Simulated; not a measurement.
All numbers below come from DFT PBE, scalar-relativistic, plane waves, PAW. All cells share a 420 eV cutoff and Γ-centred k meshes spaced at most about 0.3 Å⁻¹ (about 0.25 or finer for metals, 2π included). No spin polarisation in the final relaxations.

These are static total energies at zero pressure. All come from trial cells, and lower structures may exist.

**Question.** Order these relaxed structures of Ga4AsN3 by energy, lowest first, with the energy over the lowest of them.
A.

Space group P4/mmm (No. 123). a = 3.349 Å, b = 3.349 Å, c = 9.063 Å, α = 90.00°, β = 90.00°, γ = 90.00°
```json
{"atom": "Ga", "site": "1a", "symmetry": "4/mmm", "x": "0.0000", "y": "0.0000", "z": "0.0000"}
{"atom": "Ga", "site": "2h", "symmetry": "4mm", "x": "0.5000", "y": "0.5000", "z": "0.2142"}
{"atom": "Ga", "site": "1b", "symmetry": "4/mmm", "x": "0.0000", "y": "0.0000", "z": "0.5000"}
{"atom": "As", "site": "1d", "symmetry": "4/mmm", "x": "0.5000", "y": "0.5000", "z": "0.5000"}
{"atom": "N", "site": "2g", "symmetry": "4mm", "x": "0.0000", "y": "0.0000", "z": "0.7807"}
{"atom": "N", "site": "1c", "symmetry": "4/mmm", "x": "0.5000", "y": "0.5000", "z": "0.0000"}
```

B.

Space group Pm-3m (No. 221). a = 4.649 Å, b = 4.649 Å, c = 4.649 Å, α = 90.00°, β = 90.00°, γ = 90.00°
```
atom  site  symmetry       x       y       z
  Ga    3d    4/mm.m  0.0000  0.5000  0.0000
  Ga    1b      m-3m  0.5000  0.5000  0.5000
  As    1a      m-3m  0.0000  0.0000  0.0000
   N    3c    4/mm.m  0.5000  0.0000  0.5000
```

C.

Space group P-4m2 (No. 115). a = 3.424 Å, b = 3.424 Å, c = 9.706 Å, α = 90.00°, β = 90.00°, γ = 90.00°
```tsv
atom	site	symmetry	x	y	z
Ga	2g	2mm.	0.5000	0.0000	0.8909
Ga	2g	2mm.	0.5000	0.0000	0.3299
As	1c	-4m2	0.5000	0.5000	0.5000
N	2e	2mm.	0.0000	0.0000	0.2186
N	1b	-4m2	0.5000	0.5000	0.0000
```

**Answer.** C (0 meV/atom), A (555 meV/atom), B (727 meV/atom). Forms: C As and N ordered on zinc blende sites, P-4m2; A As and N ordered on rock salt sites, P4/mmm; B As and N ordered on rock salt sites, Pm-3m. Counting As or N atoms around Ga (for each partner element, those within 1.25 times its shortest distance or 1.15 times the sum of covalent radii, where it is the nearest in units of that sum or under 1.3; a plus sign parts groups by distance over the sum of covalent radii; the shortest distance is added where it exceeds 1.18 times the sum of covalent radii; a slash parts the counts of unlike sites): C has Ga 4; A has Ga 4/2+4; B has Ga 2+4/6 from 2.3 Å.

Cells relaxed within their symmetry can be saddle points. Some structure types and database cells were kept out of the candidates from the start, so a known form may be missing.

Run times: 3 of the runs behind this (PBE cell relaxation; inputs of 8 atoms) needed 80 s to 5.6 min of wall time each, on one thread of Intel Xeon at 2.5 GHz (Skylake/Cascade Lake). Launch command: `dft run input.yaml --threads 1 --pin off --max-ram 2560MiB --backend cpu --events-out ev --progress --plain --runs-dir out`. The hosts were shared, so the times are rough. The program was a development build.
